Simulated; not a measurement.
What a change of settings does to a run on ScAs

The structure comes from a relaxation in the same program, started in the rocksalt type, and has space group Fm-3m. Whether it is a known phase or the ground state wasn't checked.

First run: DFT, PBE, all-electron LAPW, scalar-relativistic.

Command: `dft run input.yaml --threads 1 --pin off --max-ram 2048MiB --backend cpu --events-out ev --progress --plain --runs-dir out` The run took 40 s on 1 thread of Arm Neoverse V2, with other jobs on the host.

```yaml
crystal:
  lattice:
    - [0.0, 2.7420538835, 2.7420538835]
    - [2.7420538835, 0.0, 2.7420538835]
    - [2.7420538835, 2.7420538835, 0.0]
  atoms:
    - { symbol: Sc, position: [0.0, 0.0, 0.0] }
    - { symbol: As, position: [0.5, 0.5, 0.5] }
kpoints:
  mp_grid: { grid: [13, 13, 13] }
scf:
  occupations: { method: fermi_dirac, width: 0.03 }
hamiltonian:
  xc: pbe
  pseudopotentials:
    kind: all_electron
    lapw: { basis_error: 0.001, muffin_tin_radii: { Sc: 0.982, As: 0.982 } }
output:
  forces: true
  stress: true
  eigenvalues: true
```

Result: converged; pressure -0.02 GPa; no gap on the k mesh; 10 SCF iterations.

The input is then changed:

```diff
@@ -11,6 +11,7 @@
 scf:
   occupations: { method: fermi_dirac, width: 0.03 }
+  convergence: { dr2_threshold: 1.0e-08 }
 hamiltonian:
-  xc: pbe
+  xc: r2scan
   pseudopotentials:
     kind: all_electron
```

Question: What does the second run give?

Answer: It converged; pressure -0.50 GPa; no gap on the k mesh; 9 SCF iterations.

The results part of its log:

```
SCF 1 converged in 9 iterations: F = -82338.598300 eV  dr2 = 7.64e-10
SCF converged after 9 iterations
Free energy (F): -82338.598300 eV
Harris-Foulkes:  -82338.598300 eV  (|F-HF|=5.82e-10)
Internal energy: -82338.597512 eV  (E = F + TS)
E sigma→0 (E₀):  -82338.597906 eV
Entropy (-TS):   -0.000788 eV (-0.394 meV/atom)
Fermi energy:    11.515793 eV
--- Per-component energies (eV) ---
  E_band       = -4633.416268
  E_kinetic    = 83888.810468
  E_xc         = -3365.152392
  E_electrostatic = -162862.255588  (all electrons and nuclei)
  E_smearing   = -0.000788  (= −TS)
  E_closure    = 0.000000  (closes the sum)
  Σ components = -82338.598300   (vs F -82338.598300, Δ=0.00e0)
  Basis errors (estimates in eV, not in F): energy 5.4e-4 per atom: plane waves 5.0e-4 (4.3e-4 summed), levels above the bands 6.8e-73, relativity 1.3e-7, radial functions 4.1e-5, core shells 9.0e-10; eigenvalues (radial functions only) 3.2e-6; not estimated: angular momenta, meshes, grids; target (lapw.basis_error) 1.0e-3; muffin-tin radii Sc 0.982 Å, As 0.982 Å
--- Forces (eV/Å), atoms counted from 1 ---
  atom   1  Sc    -0.00000000     0.00000000     0.00000000
  atom   2  As     0.00000000     0.00000000     0.00000000
  max |Σ_I F_I| component: 8.02e-30 eV/Å
--- Stress (GPa, compression-positive) ---
       -0.497184      -0.000000      -0.000000
       -0.000000      -0.497184       0.000000
       -0.000000       0.000000      -0.497184
  P = ⅓ Tr σ = -0.4972 GPa (-4.972 kbar)
--- Band table (eV; the first three rows and the last of 84) ---
  k-point 0: bands = ["-464.8165", "-376.3002", "-376.3002", "-376.3002", "-177.9936", "-119.5022", "-119.5022", "-119.5022", "-40.4003", "-23.8964", "-23.8964", "-23.8791", "-23.8791", "-23.8791", "-18.0024", "-18.0024", "-18.0024", "-0.7227", "12.2270", "12.2270", "12.2270", "12.6188", "12.6188", "12.6188", "12.9233", "12.9233"]
  k-point 1: bands = ["-464.8165", "-376.3002", "-376.3002", "-376.3002", "-177.9936", "-119.5022", "-119.5022", "-119.5022", "-40.3999", "-23.8966", "-23.8966", "-23.8791", "-23.8790", "-23.8790", "-18.0078", "-18.0025", "-18.0025", "-0.6499", "11.4182", "11.6347", "11.6347", "12.7271", "12.7271", "13.0222", "13.5520", "13.5520"]
  k-point 2: bands = ["-464.8165", "-376.3002", "-376.3002", "-376.3002", "-177.9936", "-119.5022", "-119.5022", "-119.5022", "-40.3988", "-23.8971", "-23.8971", "-23.8790", "-23.8788", "-23.8788", "-18.0224", "-18.0027", "-18.0027", "-0.4382", "10.2158", "10.9166", "10.9166", "12.9183", "12.9183", "13.2988", "14.4957", "14.4957"]
  k-point 83: bands = ["-464.8165", "-376.3002", "-376.3002", "-376.3002", "-177.9936", "-119.5022", "-119.5022", "-119.5022", "-40.3913", "-23.8978", "-23.8954", "-23.8783", "-23.8778", "-23.8759", "-18.0591", "-18.0521", "-18.0291", "1.0631", "8.0284", "8.3920", "8.9433", "13.6623", "13.9460", "14.4519", "14.5832", "14.9214"]
```
